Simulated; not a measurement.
## Two states of SrMnO3

```
CELL_PARAMETERS angstrom
4.01252 -0.01389 -0.16918
-0.01389 4.05049 0.08479
-0.16918 0.08479 3.88032
ATOMIC_POSITIONS crystal
O 0.50717 0.00620 0.00579
O 0.00772 0.50597 0.99972
O 0.00751 0.99908 0.50799
Sr 0.49434 0.49847 0.48856
Mn 0.99629 0.98460 0.00174
```

Level: r2SCAN; 500 eV; 5×5×5 (shifted by 0.5, 0, 0 steps) mesh; cold occupations (width 0.0155 eV); the program, fixed geometry.

State A: no moments (no spin polarisation). State B: Mn5 up (collinear spin).

Task: Compare the two self-consistent states.

Result: State B is lower by 401.0 meV an atom at zero smearing.

| state | free energy (meV/atom) | largest moment in a small sphere (μB) | net moment (μB/cell) | gap on mesh (eV) | pressure (GPa) | largest force (eV/Å) |
| --- | --- | --- | --- | --- | --- | --- |
| A | 401.1 | 0.00 | 0.00 | metal | -21.9 | 0.56 |
| B | 0.0 | 2.70 | 3.16 | metal | -16.4 | 0.59 |

Origin: a cell with some sites substituted, so it need not be a known compound. Caveats: semilocal functionals often miss the gap of such magnets; the k mesh is coarse if the cell is a metal; atoms or cell far from equilibrium; odd electron count without spin polarisation, so a magnetic state may lie lower.

Of two timed runs behind this (inputs of 5 atoms), the shorter needed 23 s of wall time and the longer 50 s, on one thread (processor not recorded). The program was a development build.
